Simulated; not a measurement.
Theory: DFT PBE, scalar-relativistic, plane waves, PAW. Settings: cutoff 420 eV, Γ-centred meshes spaced at most about 0.3 Å⁻¹ (2π included), Gaussian smearing. No spin polarisation.

Temperature and zero-point effects are left out.

Question: Which of these relaxed structures of LaY₃O₆ is the lowest in energy?
A.

```cif
data_structure
_symmetry_space_group_name_H-M 'P-6m2'
_symmetry_Int_Tables_number 187
_cell_length_a 6.0654
_cell_length_b 6.0654
_cell_length_c 6.2279
_cell_angle_alpha 90.000
_cell_angle_beta 90.000
_cell_angle_gamma 120.000
_cell_volume 198.43
loop_
_atom_site_label
_atom_site_type_symbol
_atom_site_symmetry_multiplicity
_atom_site_Wyckoff_symbol
_atom_site_fract_x
_atom_site_fract_y
_atom_site_fract_z
_atom_site_occupancy
La1 La 1 e 0.66667 0.33333 0.00000 1
Y1 Y 1 c 0.33333 0.66667 0.00000 1
Y2 Y 1 d 0.33333 0.66667 0.50000 1
Y3 Y 1 f 0.66667 0.33333 0.50000 1
O1 O 6 n 0.49631 0.50369 0.74319 1
```

B.

```cif
data_structure
_symmetry_space_group_name_H-M 'P1'
_symmetry_Int_Tables_number 1
_cell_length_a 4.2271
_cell_length_b 4.3874
_cell_length_c 9.1321
_cell_angle_alpha 82.294
_cell_angle_beta 79.990
_cell_angle_gamma 88.111
_cell_volume 165.27
loop_
_atom_site_label
_atom_site_type_symbol
_atom_site_symmetry_multiplicity
_atom_site_Wyckoff_symbol
_atom_site_fract_x
_atom_site_fract_y
_atom_site_fract_z
_atom_site_occupancy
La1 La 1 a 0.86199 0.12095 0.29809 1
Y1 Y 1 a 0.64330 0.29290 0.79880 1
Y2 Y 1 a 0.45789 0.71366 0.08852 1
Y3 Y 1 a 0.25066 0.88415 0.61081 1
O1 O 1 a 0.93255 0.65721 0.17656 1
O2 O 1 a 0.17721 0.36754 0.70591 1
O3 O 1 a 0.53953 0.22102 0.05281 1
O4 O 1 a 0.76316 0.05607 0.56192 1
O5 O 1 a 0.34584 0.90223 0.36445 1
O6 O 1 a 0.52787 0.78428 0.84213 1
```

C.

```cif
data_structure
_symmetry_space_group_name_H-M 'P3m1'
_symmetry_Int_Tables_number 156
_cell_length_a 3.7435
_cell_length_b 3.7435
_cell_length_c 11.9395
_cell_angle_alpha 90.000
_cell_angle_beta 90.000
_cell_angle_gamma 120.000
_cell_volume 144.90
loop_
_atom_site_label
_atom_site_type_symbol
_atom_site_symmetry_multiplicity
_atom_site_Wyckoff_symbol
_atom_site_fract_x
_atom_site_fract_y
_atom_site_fract_z
_atom_site_occupancy
La1 La 1 a 0.00000 0.00000 0.38046 1
Y1 Y 1 a 0.00000 0.00000 0.87810 1
Y2 Y 1 c 0.66667 0.33333 0.12017 1
Y3 Y 1 c 0.66667 0.33333 0.63648 1
O1 O 1 a 0.00000 0.00000 0.16411 1
O2 O 1 a 0.00000 0.00000 0.68111 1
O3 O 1 c 0.66667 0.33333 0.31298 1
O4 O 1 c 0.66667 0.33333 0.82557 1
O5 O 1 b 0.33333 0.66667 0.99326 1
O6 O 1 b 0.33333 0.66667 0.50775 1
```

Answer: C. The next of these, B, lies 45 meV/atom higher. Forms: C P3m1; B P1; A P-6m2. Counting O atoms around La and Y (those within 1.25 times the shortest such distance or 1.15 times the sum of covalent radii; a plus sign parts nearer from farther groups; a slash parts the counts of unlike sites): C has La 3+4, Y 4+3/7; B has La 5+1, Y 5+1/6; A has La 6, Y 6. All come from invented guesses. Shaken at random and relaxed again, B came back. Shaken at random and relaxed again, C came back.

Cells without such a test can be saddle points. Some candidate types were left out of the draw beforehand, so a known form may be missing.
